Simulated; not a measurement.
Nb2O5: stable or not

The cell was found from a structure generator's guess, not taken from experiment.

Theory: DFT PBE, scalar-relativistic, plane waves, PAW. Plane waves to 420 eV, a 6×6×8 mesh through Γ for the 7-atom cell and 0.02 eV Gaussian smearing; no spin polarisation.

```cif
data_structure
_symmetry_space_group_name_H-M 'P-3m1'
_symmetry_Int_Tables_number 164
_cell_length_a 6.5775
_cell_length_b 6.5775
_cell_length_c 3.9933
_cell_angle_alpha 90.000
_cell_angle_beta 90.000
_cell_angle_gamma 120.000
_cell_volume 149.62
loop_
_atom_site_label
_atom_site_type_symbol
_atom_site_symmetry_multiplicity
_atom_site_Wyckoff_symbol
_atom_site_fract_x
_atom_site_fract_y
_atom_site_fract_z
_atom_site_occupancy
Nb1 Nb 2 d 0.33333 0.66667 0.44807 1
O1 O 2 d 0.33333 0.66667 0.99563 1
O2 O 3 f 0.00000 0.50000 0.50000 1
```

The zero of energy is the elements' standard structures at the same level (O₂ as a molecule); no fitted shifts are applied.

Problem. These tests were run: energy against the elements; random kick, then relaxation without symmetry; phonons on a 1×1×2 q mesh. What do they show?

Solution.

| test | result |
| --- | --- |
| energy against the elements | −2.601 eV/atom |
| random kick, then relaxation without symmetry | returns |
| phonons on a 1×1×2 q mesh | imaginary modes down to 22i cm⁻¹ |

It fails one test: phonons on a 1×1×2 q mesh. So it isn't even a local minimum.

The kick test ran on a coarse mesh. The run for the phonons used a 6×6×8 k mesh.

Wall time of the runs, where recorded: PBE single point (7 atoms), 1 s; PBE cell relaxation (7 atoms), 7.3 s; PBE phonon run, 5.9 min. They ran on 4 threads of Arm Neoverse V1. Launch command: `dft run input.yaml --threads 4 --pin off --max-ram 8192MiB --backend cpu --events-out ev --progress --plain --runs-dir out`. Each time covers all that its run computed. The hosts were shared, and the program was a development build.
